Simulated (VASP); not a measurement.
# Input and output of a VASP LDA single-point calculation on CdO (wurtzite)

INCAR

```
SIGMA = 0.02
NSW = 0
LWAVE = .FALSE.
LREAL = .FALSE.
LCHARG = .TRUE.
NELM = 120
LELF = .TRUE.
ISMEAR = -1
NBANDS = 26
IBRION = -1
ISIF = 2
PREC = Accurate
LASPH = .TRUE.
EDIFF = 1E-7
ENCUT = 520
GGA = CA
```

KPOINTS

```
KPOINTS created by Atomic Simulation Environment
0
Gamma
12 12 4
0 0 0
```

KPOINTS_OPT

```
special points
6
Reciprocal
0.0000000000 0.0000000000 0.0000000000 1
0.5000000000 0.0000000000 0.0000000000 1
0.3333333333 0.3333333333 0.0000000000 1
0.0000000000 0.0000000000 0.5000000000 1
0.5000000000 0.0000000000 0.5000000000 1
0.3333333333 0.3333333333 0.5000000000 1
```

POSCAR

```
Cd O
 1.0000000000000000
     3.6500695553476050    0.0000000000000000    0.0000000000000000
    -1.8250347776738025    3.1610529605111957   -0.0000000000000000
     0.0000000000000000   -0.0000000000000000    5.6349864486983483
 Cd  O
   2   2
Cartesian
 -0.0000000000000001  2.1073686403407970 -0.0534258102472700
  1.8250347776738018  1.0536843201703985  2.7640674141019046
 -0.0000000000000001  2.1073686403407970  2.1665457285091505
  1.8250347776738018  1.0536843201703985  4.9840389528583247
```

VASP ran with the recommended LDA PAW datasets (36 valence electrons in the cell).

Command

```
mpirun -np 1 vasp_std
```

OSZICAR

```
N       E                     dE             d eps       ncg     rms          rms(c)
DAV:   1     0.292982688027E+03    0.29298E+03   -0.19492E+04  2964   0.138E+03
DAV:   2    -0.535369131834E+01   -0.29834E+03   -0.28374E+03  3188   0.372E+02
DAV:   3    -0.219477798652E+02   -0.16594E+02   -0.16450E+02  3344   0.943E+01
DAV:   4    -0.220672529504E+02   -0.11947E+00   -0.11934E+00  3122   0.790E+00
DAV:   5    -0.220676934059E+02   -0.44046E-03   -0.44045E-03  3186   0.458E-01    0.160E+01
DAV:   6    -0.184723765683E+02    0.35953E+01   -0.10916E+01  3912   0.476E+01    0.122E+01
DAV:   7    -0.184352938667E+02    0.37083E-01   -0.24538E+00  2964   0.130E+01    0.689E+00
DAV:   8    -0.183818691078E+02    0.53425E-01   -0.54159E-01  2984   0.470E+00    0.146E+00
DAV:   9    -0.183506285187E+02    0.31241E-01   -0.64021E-02  3908   0.235E+00    0.249E-01
DAV:  10    -0.183511314938E+02   -0.50298E-03   -0.94808E-03  2984   0.748E-01    0.103E-01
DAV:  11    -0.183511841279E+02   -0.52634E-04   -0.88819E-04  3342   0.314E-01    0.102E-01
DAV:  12    -0.183511262922E+02    0.57836E-04   -0.28531E-04  3924   0.182E-01    0.176E-02
DAV:  13    -0.183511240828E+02    0.22094E-05   -0.18708E-05  2990   0.385E-02    0.388E-03
DAV:  14    -0.183511242227E+02   -0.13993E-06   -0.13512E-06  3058   0.106E-02    0.241E-03
DAV:  15    -0.183511241459E+02    0.76856E-07   -0.26205E-07  2422   0.439E-03
   1 F= -.18351124E+02 E0= -.18351035E+02  d E =-.178938E-03
       N       E                     dE             ncg
DAV:   1     0.359286799269E+04   -0.48390E+04      312
DAV:   2     0.186797150230E+04   -0.17249E+04      348
DAV:   3     0.178440099897E+04   -0.83571E+02      346
DAV:   4     0.178391969346E+04   -0.48131E+00      334
DAV:   5     0.178391772089E+04   -0.19726E-02      350
DAV:   6     0.178391770845E+04   -0.12444E-04      330
DAV:   7     0.178391770835E+04   -0.99968E-07      334
```

From OUTCAR

```
k-points           NKPTS =     57   k-points in BZ     NKDIM =     57   number of bands    NBANDS=     26

   NELECT =      36.0000    total number of electrons

   dimension x,y,z NGX =    28 NGY =   28 NGZ =   42
   dimension x,y,z NGXF=    56 NGYF=   56 NGZF=   84

  energy-cutoff  :      520.00
  volume of cell :       65.02
      direct lattice vectors                 reciprocal lattice vectors
     3.650069555  0.000000000  0.000000000     0.273967382  0.158175142  0.000000000
    -1.825034778  3.161052961  0.000000000     0.000000000  0.316350283  0.000000000
     0.000000000  0.000000000  5.634986449     0.000000000  0.000000000  0.177462716

 k-points in reciprocal lattice and weights: KPOINTS created by Atomic Simulation Env
   0.00000000  0.00000000  0.00000000       0.002
   0.08333333  0.00000000  0.00000000       0.010
   0.16666667  0.00000000  0.00000000       0.010
   0.25000000  0.00000000  0.00000000       0.010
   0.33333333  0.00000000  0.00000000       0.010
   0.41666667  0.00000000  0.00000000       0.010
   0.50000000  0.00000000  0.00000000       0.005
   0.08333333  0.08333333  0.00000000       0.010
   ...

 E-fermi :   0.1230

 k-point     1 :       0.0000    0.0000    0.0000
  band No.  band energies     occupation
      1     -16.5163      2.00000
      2     -16.1914      2.00000
      3      -6.8984      2.00000
      4      -6.8984      2.00000
      5      -6.7420      2.00000
      6      -6.7408      2.00000
      7      -6.7408      2.00000
      8      -6.0946      2.00000
      9      -6.0946      2.00000
     10      -5.8129      2.00000
     11      -5.8129      2.00000
     12      -5.6155      2.00000
     13      -3.9158      2.00000
     14      -0.5443      2.00000
     15      -0.5443      2.00000
     16      -0.2075      2.00000
     17      -0.0105      1.99748
     18       0.1110      1.28952
     19       0.1110      1.28951
     20       3.9850      0.00000
     21       6.7938      0.00000
     22      11.4969      0.00000
     23      11.4969      0.00000
     24      12.3136      0.00000
     25      12.3136      0.00000
     26      13.3080      0.00000

 k-point     2 :       0.0833    0.0000    0.0000
  band No.  band energies     occupation
      1     -16.4982      2.00000
      2     -16.1843      2.00000
      3      -6.8982      2.00000
      4      -6.8728      2.00000
      5      -6.7273      2.00000
      6      -6.7089      2.00000
      7      -6.7070      2.00000
      8      -6.1091      2.00000
      9      -6.0979      2.00000
     10      -5.8784      2.00000
     11      -5.8082      2.00000
     12      -5.5577      2.00000
     13      -3.8490      2.00000
     14      -0.7903      2.00000
     15      -0.6277      2.00000
     16      -0.6216      2.00000
     17      -0.0738      1.99989
     18       0.0611      1.91317
     19       0.6314      0.00000
     20       4.2258      0.00000
     21       6.8207      0.00000
     22      10.6947      0.00000
     23      11.4426      0.00000
     24      11.8988      0.00000
     25      12.4897      0.00000
     26      13.4572      0.00000

 k-point     3 :       0.1667    0.0000    0.0000
  band No.  band energies     occupation
      1     -16.4484      2.00000
      2     -16.1661      2.00000
      3      -6.8794      2.00000
      4      -6.8067      2.00000
      5      -6.6845      2.00000
      6      -6.6233      2.00000
      7      -6.6112      2.00000
      8      -6.1478      2.00000
      9      -6.0984      2.00000
     10      -5.9747      2.00000
     11      -5.7970      2.00000
     12      -5.4786      2.00000
     13      -3.6624      2.00000
     14      -1.4272      2.00000
     15      -1.0912      2.00000
     16      -0.8555      2.00000
     17      -0.1767      2.00000
     18      -0.0791      1.99992
     19       1.3392      0.00000
     20       4.8283      0.00000
     21       6.8992      0.00000
     22       9.4266      0.00000
     23      11.0290      0.00000
     24      11.4025      0.00000
     25      12.7612      0.00000
     26      12.8169      0.00000

 k-point     4 :       0.2500    0.0000    0.0000
  band No.  band energies     occupation
      1     -16.3785      2.00000
      2     -16.1438      2.00000
      3      -6.8334      2.00000
      4      -6.7295      2.00000
      5      -6.6043      2.00000
      6      -6.4988      2.00000
      7      -6.4720      2.00000
      8      -6.1911      2.00000
      9      -6.0741      2.00000
     10      -6.0358      2.00000
     11      -5.7841      2.00000
     12      -5.4311      2.00000
     13      -3.4059      2.00000
     14      -2.1406      2.00000
     15      -1.6102      2.00000
     16      -1.1694      2.00000
     17      -0.3426      2.00000
     18      -0.2793      2.00000
     19       2.1392      0.00000
     20       5.5698      0.00000
     21       7.0153      0.00000
     22       8.2585      0.00000
     23      10.1905      0.00000
     24      11.4488      0.00000
     25      11.6980      0.00000
     26      12.7779      0.00000

 k-point     5 :       0.3333    0.0000    0.0000
  band No.  band energies     occupation
      1     -16.3046      2.00000
      2     -16.1264      2.00000
      3      -6.7953      2.00000
      4      -6.6736      2.00000
      5      -6.4784      2.00000
      6      -6.3431      2.00000
      7      -6.3235      2.00000
      8      -6.2177      2.00000
      9      -6.0306      2.00000
     10      -6.0117      2.00000
     11      -5.7722      2.00000
     12      -5.4273      2.00000
     13      -3.2345      2.00000
     14      -2.7453      2.00000
     15      -2.0692      2.00000
     16      -1.4915      2.00000
     17      -0.5573      2.00000
     18      -0.4893      2.00000
     19       3.0043      0.00000
     20       6.2453      0.00000
     21       6.9618      0.00000
     22       7.4244      0.00000
     23       9.5604      0.00000
     24      10.8115      0.00000
     25      11.5512      0.00000
     26      12.5855      0.00000

 k-point     6 :       0.4167    0.0000    0.0000
  band No.  band energies     occupation
      1     -16.2447      2.00000
      2     -16.1201      2.00000
      3      -6.7860      2.00000
      4      -6.6480      2.00000
      5      -6.3747      2.00000
      6      -6.2531      2.00000
      7      -6.2110      2.00000
      8      -6.1316      2.00000
      9      -5.9353      2.00000
     10      -5.9325      2.00000
     11      -5.7630      2.00000
     12      -5.4960      2.00000
     13      -3.4580      2.00000
     14      -2.9962      2.00000
     15      -2.2382      2.00000
     16      -1.7363      2.00000
     17      -0.7707      2.00000
     18      -0.6499      2.00000
     19       3.8616      0.00000
     20       6.1989      0.00000
     21       6.7489      0.00000
     22       7.3185      0.00000
     23       9.1933      0.00000
     24      10.3469      0.00000
     25      11.6533      0.00000
     26      12.3992      0.00000

 k-point     7 :       0.5000    0.0000    0.0000
  band No.  band energies     occupation
      1     -16.2200      2.00000
      2     -16.1206      2.00000
      3      -6.7867      2.00000
      4      -6.6417      2.00000
      5      -6.3404      2.00000
      6      -6.2602      2.00000
      7      -6.1696      2.00000
      8      -6.0470      2.00000
      9      -5.8995      2.00000
     10      -5.7596      2.00000
     11      -5.7564      2.00000
     12      -5.6417      2.00000
     13      -3.6055      2.00000
     14      -3.1102      2.00000
     15      -2.2073      2.00000
     16      -1.8284      2.00000
     17      -0.8709      2.00000
     18      -0.7103      2.00000
     19       4.3741      0.00000
     20       5.6951      0.00000
     21       7.0218      0.00000
     22       7.1960      0.00000
     23       9.0770      0.00000
     24      10.2372      0.00000
     25      11.6979      0.00000
     26      12.3253      0.00000

 k-point     8 :       0.0833    0.0833    0.0000
  band No.  band energies     occupation
      1     -16.4643      2.00000
      2     -16.1717      2.00000
      3      -6.8848      2.00000
      4      -6.8299      2.00000
      5      -6.6894      2.00000
      6      -6.6720      2.00000
      7      -6.6301      2.00000
      8      -6.1324      2.00000
      9      -6.1029      2.00000
     10      -5.9510      2.00000
     11      -5.8007      2.00000
     12      -5.4973      2.00000
     13      -3.7220      2.00000
     14      -1.1341      2.00000
     15      -1.1132      2.00000
     16      -0.7326      2.00000
     17      -0.1410      2.00000
     18      -0.0472      1.99960
     19       1.1453      0.00000
     20       4.6465      0.00000
     21       6.8748      0.00000
     22       9.8512      0.00000
     23      10.8255      0.00000
     24      11.9174      0.00000
     25      12.4423      0.00000
     26      13.3048      0.00000

 ...

  Total       -1.6137391     -1.6137391     -1.4011925      0.0000000      0.0000000      0.0000000
  in kB      -39.7665681    -39.7665681    -34.5288883      0.0000000      0.0000000      0.0000000
  external PRESSURE =     -38.0206749 kB  Pullay stress =       0.0000000 kB

 POSITION                                       TOTAL-FORCE (eV/Angst)
 -----------------------------------------------------------------------------------
      0.00000      2.10737      5.58156         0.000000      0.000000      0.024835
      1.82503      1.05368      2.76407         0.000000     -0.000000      0.024835
      0.00000      2.10737      2.16655        -0.000000      0.000000     -0.024835
      1.82503      1.05368      4.98404         0.000000      0.000000     -0.024835
 -----------------------------------------------------------------------------------
    total drift:                                0.000000      0.000000      0.000933

  FREE ENERGIE OF THE ION-ELECTRON SYSTEM (eV)
  ---------------------------------------------------
  free  energy   TOTEN  =       -18.3511241459 eV

  energy  without entropy=      -18.3509452075  energy(sigma->0) =      -18.35103468
```

The gap between bands v and c is 0.00 eV and the least direct gap is 0.00 eV. The pressure is -3.8 GPa and the largest force is 0.02 eV/Å.

Band v is the last that the valence electrons fill when counted band by band, and c is the next.

The run took about 87 s on one core of a shared host (Intel Xeon Platinum 8488C) and held 0.26 GiB at most.
